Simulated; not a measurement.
# Calculated gradients around a point defect for Li2S with an Li vacancy

Defect: an Li vacancy, cell charge -1, 23 atoms; a supercell of Li2S (antifluorite type, Fm-3m) built from a COD entry, with the ions relaxed around the defect (PBE).

Space group F-43m (No. 216); a = 11.3780 Å.

| site | Wyckoff | site symmetry | x | y | z |
| --- | --- | --- | --- | --- | --- |
| Li1 | 24g | 2.mm | 0.7500 | 0.0036 | 0.7500 |
| Li7 | 4b | -43m | 0.0000 | 0.5000 | 0.0000 |
| Li8 | 4d | -43m | 0.7500 | 0.7500 | 0.7500 |
| Li9 | 24f | 2.mm | 0.0000 | 0.7638 | 0.0000 |
| Li15 | 4c | -43m | 0.2500 | 0.2500 | 0.2500 |
| S16 | 16e | .3m | 0.3715 | 0.1285 | 0.3715 |
| S19 | 16e | .3m | 0.8748 | 0.8748 | 0.6252 |

One atom of each set is listed; the run and its k-mesh use a cell of 23 atoms with edges of 8.05, 8.05, 8.05 Å.

The vacancy sits at fractional position (0.5000, 0.0000, 0.5000).

Level of theory: DFT, r2SCAN, plane waves and PAW, scalar-relativistic, 500 eV cutoff, Γ-centred 3×3×3 k-points, Fermi–Dirac smearing 0.01 eV, cell charge -1.

V_zz is the principal component of the electric field gradient with the largest magnitude, η = (V_xx − V_yy)/V_zz and C_Q = eQV_zz/h.

Moments used: Q(33S) = -69.40 mb; Q(7Li) = -40.10 mb.

(1) What gradients do the nuclei at and around the defect feel?

Results:

(1) The run is not spin-polarised.

```json
{"site": "S16", "atoms alike": "4", "distance (Å)": "2.53", "to the next image (Å)": "6.15", "V_zz (10²¹ V/m²)": "-2.01", "η": "0.00", "C_Q (MHz)": "3.38"}
{"site": "Li9", "atoms alike": "6", "distance (Å)": "2.69", "to the next image (Å)": "6.43", "V_zz (10²¹ V/m²)": "0.079", "η": "0.72", "C_Q (MHz)": "-0.077"}
{"site": "Li1", "atoms alike": "6", "distance (Å)": "4.02", "to the next image (Å)": "4.02", "V_zz (10²¹ V/m²)": "0.033", "η": "0.07", "C_Q (MHz)": "-0.032"}
{"site": "S19", "atoms alike": "4", "distance (Å)": "4.72", "to the next image (Å)": "4.72", "V_zz (10²¹ V/m²)": "-0.42", "η": "0.00", "C_Q (MHz)": "0.705"}
{"site": "Li8", "atoms alike": "1", "distance (Å)": "4.93", "to the next image (Å)": "4.93", "V_zz (10²¹ V/m²)": "0.00", "η": "–", "C_Q (MHz)": "0"}
{"site": "Li15", "atoms alike": "1", "distance (Å)": "4.93", "to the next image (Å)": "4.93", "V_zz (10²¹ V/m²)": "0.00", "η": "–", "C_Q (MHz)": "0"}
{"site": "Li7", "atoms alike": "1", "distance (Å)": "5.69", "to the next image (Å)": "5.69", "V_zz (10²¹ V/m²)": "0.00", "η": "–", "C_Q (MHz)": "0"}
```

In the pure host every site is cubic and has no gradient, so all of these come from the defect and its images; values under about 0.05 can also be noise of the relaxation.

The defect repeats with the cell of 23 atoms, so it feels its images. Li1, S19, Li8, Li15 and Li7 lie about as near to a second image as to the first, so V_zz and η there (zeros too) aren't those beside a lone defect. A uniform background compensates the cell's charge. With these PAW files V_zz is typically within 2 to 3 % of all-electron values, but misses above 10 % occur on Li.

The run behind this (23 atoms in its input) took 29 s on one thread of Arm Neoverse V2. Launch command: `dft run input.yaml --threads 1 --pin off --max-ram 2560MiB --backend cpu --events-out ev --progress --plain --runs-dir out`. The machine was shared, and the program was a development build.
